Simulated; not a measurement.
The calculation used an electronic-structure code, DFT PBE, scalar-relativistic, plane waves, PAW. Settings: cutoff 420 eV, Γ-centred meshes spaced at most about 0.3 Å⁻¹, and about 0.25 Å⁻¹ or finer for metals (2π included), Gaussian smearing. No spin polarisation in the final relaxations.

These are static total energies at zero pressure.

Compare these two cells of TiAl5N6, each relaxed at this level.

A.

Space group P4/mmm (No. 123). a = 2.897 Å, b = 2.897 Å, c = 12.427 Å, α = 90.00°, β = 90.00°, γ = 90.00°
| atom | site | symmetry | x | y | z |
| --- | --- | --- | --- | --- | --- |
| Ti | 1a | 4/mmm | 0.0000 | 0.0000 | 0.0000 |
| Al | 2h | 4mm | 0.5000 | 0.5000 | 0.1728 |
| Al | 2g | 4mm | 0.0000 | 0.0000 | 0.3372 |
| Al | 1d | 4/mmm | 0.5000 | 0.5000 | 0.5000 |
| N | 2g | 4mm | 0.0000 | 0.0000 | 0.1747 |
| N | 2h | 4mm | 0.5000 | 0.5000 | 0.3368 |
| N | 1b | 4/mmm | 0.0000 | 0.0000 | 0.5000 |
| N | 1c | 4/mmm | 0.5000 | 0.5000 | 0.0000 |

B.

Space group Pmmm (No. 47). a = 2.889 Å, b = 4.112 Å, c = 8.778 Å, α = 90.00°, β = 90.00°, γ = 90.00°
| atom | site | symmetry | x | y | z |
| --- | --- | --- | --- | --- | --- |
| Ti | 1a | mmm | 0.0000 | 0.0000 | 0.0000 |
| Al | 2t | mm2 | 0.5000 | 0.5000 | 0.1718 |
| Al | 2q | mm2 | 0.0000 | 0.0000 | 0.3365 |
| Al | 1h | mmm | 0.5000 | 0.5000 | 0.5000 |
| N | 2r | mm2 | 0.0000 | 0.5000 | 0.3349 |
| N | 1d | mmm | 0.5000 | 0.0000 | 0.5000 |
| N | 2s | mm2 | 0.5000 | 0.0000 | 0.8209 |
| N | 1e | mmm | 0.0000 | 0.5000 | 0.0000 |

Question: Which arrangement of the elements on these sites is preferred, and by what margin?

Answer: A is lower, by 22 meV/atom. The two share one framework of sites and differ in which element sits where. A has Ti and Al ordered on rock salt sites, space group P4/mmm (No. 123), 8.7 Å³/atom and no gap on its mesh; B has Ti and Al ordered on rock salt sites, space group Pmmm (No. 47), 8.7 Å³/atom and no gap. Counting N atoms around Al and Ti (those within 1.25 times the shortest such distance or 1.15 times the sum of covalent radii), A and B both have Ti 6, Al 6. Both come from invented guesses.

Cells relaxed within their symmetry can be saddle points.

Run times: of two of the runs behind this (PBE cell relaxation; inputs of 12 atoms), the shorter needed 3.1 min of wall time and the longer 3.8 min, on one thread of Arm Neoverse V2. Launch command: `dft run input.yaml --threads 1 --pin off --max-ram 2560MiB --backend cpu --events-out ev --progress --plain --runs-dir out`. The hosts were shared with other jobs. The program was a development build.
